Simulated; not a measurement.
input.yaml

```yaml
crystal:
  lattice:
    - [-1.7752869173, 1.7752869173, 1.7752869173]
    - [1.7752869173, -1.7752869173, 1.7752869173]
    - [1.7752869173, 1.7752869173, -1.7752869173]
  atoms:
    - { symbol: Hf, position: [0.0, 0.0, 0.0] }
hamiltonian:
  xc: pbesol
  pseudopotentials:
    kind: paw
    paw:
      Hf: "pseudopotentials/Hf.paw"
basis:
  ecutwfc: 420
  fft_grid_basis: typed
kpoints:
  mp_grid: { grid: [12, 12, 12], shift: [0, 0, 0] }
magnetization:
  spin_polarized: false
scf:
  occupations: { method: fermi_dirac, width: 0.1 }
relax:
  max_steps: 60
  f_tol: 0.01
  cell: {}
```

Output

```
Warning: the record states the generating functional pbe (its physics header spells it `PBE`), which answers neither for hamiltonian.xc's functional nor for the pbesol family's — results may be inconsistent (PPs are generated against a specific XC)
Engine: dft, aarch64-unknown-linux-gnu
Pseudopotentials: kind: paw
Pseudopotential: Hf, paw, valence charge 26, recommended cutoff 420 eV (normal) 
Functional definition: PBEsol
  exchange = pbesol_x
  correlation = pbesol_c
Crystal: 1 atoms, lattice volume = 22.380 Å³
Basis set: ecut = 420 eV, 429 PW (Γ), exchange–correlation on 48×48×48 points (8 copies of the dense FFT grid, shifted against one another)
Bands: 17, of which v1, the nominal top of the filled ones, is band 13 counted from 1 (12 counted from 0)
Symmetry: 48 space group operations
Space group: Im-3m (ITA 229), of the structure as read, at distance tolerance 2.8e-5 Å
k-points: 72 of 1728
Non-local potential: Hf, projectors of the file, l = 0: 3, l = 1: 2, l = 2: 2, l = 3: 3
PAW form: soft (Blöchl's): semilocal exchange-correlation on the pseudo side does not see the compensation charge
PAW frozen core: Hf, regenerated for the run's functional, and the local potential with it (the file was generated under x = pbe(κ = 0.804, μ = 0.2195149727645171), c = pbe(β = 0.06672455060314922))
PAW one-centre angular grid: Hf, 590 points (default); XC on 64 Gauss nodes
Initial density: superposition of atomic densities (neutral atoms: chi_scale 0, normalization atom), corrected by the library's trained network
Initial wavefunctions: pseudopotential atomic-orbital guess
Functional: x = pbesol(κ = 0.804, μ = 0.12345679012345678), c = pbesol(β = 0.046)
SCF iter   1: F=—  HF=-15597.872749 eV  |F-HF|=—  |Δ(HF+E_count)|=         —  Δρ=3.44e-3  dr2=1.54e-3  ethr=1.77e-3  ⟨swp⟩=4.7  Hψ=5160  notcnv=0
SCF iter   2: F=—  HF=-15597.872548 eV  |F-HF|=—  |Δ(HF+E_count)|=   2.01e-4  Δρ=2.06e-3  dr2=6.14e-4  ethr=5.93e-6  ⟨swp⟩=2.6  Hψ=2630  notcnv=0
SCF iter   3: F=—  HF=-15597.872565 eV  |F-HF|=—  |Δ(HF+E_count)|=   1.68e-5  Δρ=6.64e-4  dr2=6.43e-5  ethr=2.36e-6  ⟨swp⟩=2.0  Hψ=1734  notcnv=0
SCF iter   4: F=—  HF=-15597.872504 eV  |F-HF|=—  |Δ(HF+E_count)|=   6.07e-5  Δρ=2.21e-4  dr2=7.20e-6  ethr=2.47e-7  ⟨swp⟩=2.3  Hψ=2255  notcnv=0
SCF iter   5: F=—  HF=-15597.872505 eV  |F-HF|=—  |Δ(HF+E_count)|=   1.06e-6  Δρ=3.06e-5  dr2=1.89e-7  ethr=2.77e-8  ⟨swp⟩=2.0  Hψ=1863  notcnv=0
SCF iter   6: F=-15597.872505 eV  HF=-15597.872505 eV  |F-HF|=5.75e-10  |Δ(HF+E_count)|=   3.56e-7  Δρ=8.12e-6  dr2=5.88e-9  ethr=3.85e-10  ⟨swp⟩=5.1  Hψ=4959  notcnv=0
SCF 1 converged in 6 iterations: F = -15597.872505 eV  dr2 = 5.88e-9
relax step   1: F+E_penalty+E_count = -15597.87250488 eV  Δ(F+E_penalty+E_count) = +0.000e0 eV  max|allowed force component| = 0.000e0 eV/Å  Δτ_max = 0.0000 Å  P = -4.791 GPa  Ω = 22.380 Å³  (6 SCF iters, dr2 threshold 1.00e-7 eV, accepted)
Crystal: 1 atoms, lattice volume = 20.254 Å³
...
relax step   4: F+E_penalty+E_count = -15597.88955527 eV  Δ(F+E_penalty+E_count) = -8.513e-5 eV  max|allowed force component| = 0.000e0 eV/Å  Δτ_max = 0.0000 Å  P = +0.021 GPa  Ω = 21.294 Å³  energy of the carried Pulay correction = +2.484e-4 eV  (3 SCF iters, dr2 threshold 1.00e-7 eV, accepted)
Initial wavefunctions: pseudopotential atomic-orbital guess (no wavefunctions were taken with the density)
iter 1 solved again at ethr=1.22e-9 eV; its pass at ethr=3.10e-3 eV (dr2=3.16e-7 eV) is discarded
SCF iter   1: F=—  HF=-15597.889311 eV  |F-HF|=—  |Δ(HF+E_count)|=         —  Δρ=6.43e-5  dr2=1.72e-7  ethr=1.22e-9  ⟨swp⟩=4.2  Hψ=9656  notcnv=0
SCF iter   2: F=—  HF=-15597.889311 eV  |F-HF|=—  |Δ(HF+E_count)|=   1.23e-7  Δρ=4.92e-5  dr2=1.85e-7  ethr=6.63e-10  ⟨swp⟩=2.8  Hψ=2400  notcnv=0
SCF iter   3: F=—  HF=-15597.889311 eV  |F-HF|=—  |Δ(HF+E_count)|=   4.35e-8  Δρ=2.96e-5  dr2=5.48e-8  ethr=6.63e-10  ⟨swp⟩=2.0  Hψ=2026  notcnv=0
SCF iter   4: F=—  HF=-15597.889311 eV  |F-HF|=—  |Δ(HF+E_count)|=   1.16e-8  Δρ=3.13e-6  dr2=1.60e-9  ethr=2.11e-10  ⟨swp⟩=2.0  Hψ=2165  notcnv=0
SCF iter   5: F=—  HF=-15597.889311 eV  |F-HF|=—  |Δ(HF+E_count)|=  8.19e-11  Δρ=7.74e-7  dr2=9.16e-11  ethr=6.15e-12  ⟨swp⟩=2.2  Hψ=2159  notcnv=0
SCF iter   6: F=—  HF=-15597.889311 eV  |F-HF|=—  |Δ(HF+E_count)|=  4.00e-11  Δρ=1.80e-7  dr2=6.36e-12  ethr=1.00e-12  ⟨swp⟩=4.8  Hψ=6523  notcnv=0
SCF iter   7: F=-15597.889311 eV  HF=-15597.889311 eV  |F-HF|=7.28e-12  |Δ(HF+E_count)|=  1.27e-11  Δρ=2.30e-8  dr2=5.90e-14  ethr=1.00e-12  ⟨swp⟩=5.4  Hψ=5441  notcnv=0
SCF 5 converged in 7 iterations: F = -15597.889311 eV  dr2 = 5.90e-14
relax step   5: F+E_penalty+E_count = -15597.88931114 eV  Δ(F+E_penalty+E_count) = +2.441e-4 eV  max|allowed force component| = 0.000e0 eV/Å  Δτ_max = 0.0000 Å  P = +0.019 GPa  Ω = 21.294 Å³  stress off target by 1.90e-2 GPa  SCF on the basis re-selected at this cell (its energy is not comparable with the rows above)  (7 SCF iters)
basis re-selected at this cell: Δ(F+E_penalty+E_count) = +2.441e-4 eV, ΔP = -0.002 GPa vs the last step (what re-selecting the basis moved, of the pressure what is left beyond the Pulay correction that the steps carried, after the strain that the cell walked since its last selection, with what the two solves' SCF thresholds leave and, on support functions, any second-order correction that the steps lacked; it is no measure of the basis error at this ecutwfc). This SCF's stress stands 1.90e-2 GPa from its target on what of the cell is left free (relax.cell.stress_tol is 5.00e-2 GPa) and its largest allowed force component is 0.00e0 eV/Å (relax.f_tol is 1.00e-2 eV/Å): within both
SCF converged after 7 iterations
Free energy (F): -15597.889311 eV
Harris-Foulkes:  -15597.889311 eV  (|F-HF|=7.28e-12)
Internal energy: -15597.830874 eV  (E = F + TS)
E sigma→0 (E₀):  -15597.860093 eV
Entropy (-TS):   -0.058437 eV (-58.437 meV/atom)
Fermi energy:    20.475874 eV
--- Per-component energies (eV) ---
  E_band       = 64.516994
  E_kinetic    = 426.651637
  E_local      = -4943.143217  (includes V_loc(G=0)·N_el)
  E_nonlocal   = -1238.632073
  E_hartree    = 2334.034176
  E_xc         = -298.308549
  E_vxc        = -266.721375  (∫ρ·V_xc dr)
  E_paw        = -6807.608586  (= ΣΔE_a)
  E_vpaw       = 1418.293676  (= ΣTr[D̂ρ^β])
  E_aug_tail   = -0.000001  (compensation charges beyond the density's cutoff)
  E_ewald      = -5072.075353
  E_core_change = 1.251092  (= ΣΔE_core)
  E_smearing   = -0.058437  (= −TS)
  E_closure    = -0.000000  (closes the sum)
  Σ components = -15597.889311   (vs F -15597.889311, Δ=0.00e0)
--- Forces (eV/Å), atoms counted from 1 ---
  atom   1  Hf     0.00000000    -0.00000000     0.00000000
  max |Σ_I F_I| component: 5.18e-31 eV/Å
--- Stress (GPa, compression-positive) ---
        0.018971       0.000000      -0.000000
        0.000000       0.018971      -0.000000
       -0.000000       0.000000       0.018971
  P = ⅓ Tr σ = 0.0190 GPa (0.190 kbar)
--- Relaxed structure (4 steps of the walk, 3 accepted, 1 SCFs on fresh bases) ---
  F+E_penalty+E_count = -15597.88931114 eV   max|allowed force component| = 0.000e0 eV/Å   (the final SCF, on the basis selected at the relaxed cell)
  cell:  # Å, volume = 21.2936 Å³
    - [-1.7460743118043183, 1.7460743118043183, 1.7460743118043183]
    - [1.7460743118043183, -1.7460743118043183, 1.7460743118043183]
    - [1.7460743118043183, 1.7460743118043183, -1.7460743118043183]
  atoms:
    - { symbol: Hf, position: [0.0, 0.0, 0.0] }
```

The PBEsol relaxation behind this took 3.6 s of wall time on 2 threads (processor not recorded). The program was a development build.
